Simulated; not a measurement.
Computed with an electronic-structure code, DFT PBE, scalar-relativistic, plane waves, PAW. Cutoff 420 eV, Γ-centred meshes of about 0.25 Å⁻¹ or finer for metals and 0.3 Å⁻¹ for insulators (2π included), Gaussian smearing. No spin polarisation.

Temperature and zero-point effects are left out.

Compare these two cells of TaGe3Pt2, each relaxed at this level.

A.

```
CELL_PARAMETERS angstrom
6.09365 0.00000 0.00000
0.00000 6.09365 0.00000
0.00000 0.00000 6.09365
ATOMIC_POSITIONS crystal
Ta 0.50000 0.50000 0.50000
Ta 0.00000 0.00000 0.00000
Ge 0.00000 0.50000 0.00000
Ge 0.50000 0.00000 0.00000
Ge 0.00000 0.50000 0.50000
Ge 0.00000 0.00000 0.50000
Ge 0.50000 0.00000 0.50000
Ge 0.50000 0.50000 0.00000
Pt 0.75000 0.75000 0.25000
Pt 0.75000 0.25000 0.75000
Pt 0.25000 0.75000 0.75000
Pt 0.25000 0.25000 0.25000
```

B.

```
CELL_PARAMETERS angstrom
4.36471 0.00000 0.00000
0.00000 4.36471 0.00000
0.00000 0.00000 5.97110
ATOMIC_POSITIONS crystal
Ta 0.50000 0.50000 0.00000
Ge 0.00000 0.00000 0.00000
Ge 0.50000 0.50000 0.50000
Ge 0.00000 0.00000 0.50000
Pt 0.50000 0.00000 0.76432
Pt 0.00000 0.50000 0.23568
```

**Question.** Which is lower in energy, and by how much?

**Answer.** B is lower, by 69 meV/atom. A has space group Pn-3m (No. 224), 18.9 Å³/atom and no gap on its mesh; B has space group P-4m2 (No. 115), 19.0 Å³/atom and no gap. In A, Ta is surrounded by 4 Pt at 2.64 Å and 6 Ge at 3.05 Å; around Ge lie 4 Pt at 2.64 Å, 2 Ta at 3.05 Å and 4 Ge at 3.05 Å; Pt has 2 Ta at 2.64 Å and 6 Ge at 2.64 Å. In B, Ta has 4 Pt at 2.60 Å and 6 Ge at 2.99–3.09 Å; around Ge on its first site lie 4 Pt at 2.60 Å, 2 Ge at 2.99 Å and 4 Ta at 3.09 Å; around Pt lie 2 Ta at 2.60 Å and 6 Ge at 2.60–2.69 Å; 2 more sites not described. Both come from trial cells of a structure search.

These runs have no spin–orbit coupling, which can matter for Pt and Ta. With atoms moved at random, B came back. A had no clear such test and can be a saddle point.

Wall time of the runs, where recorded: PBE cell relaxation (2 runs, 6 to 12 atoms), 1.9 to 2.6 min each on one thread; PBE phonon run, 12 min on 3 threads. They ran on Intel Xeon Platinum 8375C (Ice Lake). Launch command of the longest: `dft run input.yaml --threads 3 --pin off --max-ram 7680MiB --backend cpu --events-out ev --progress --plain --runs-dir out`. Each time covers all that its run computed. The hosts were shared, and the program was a development build.
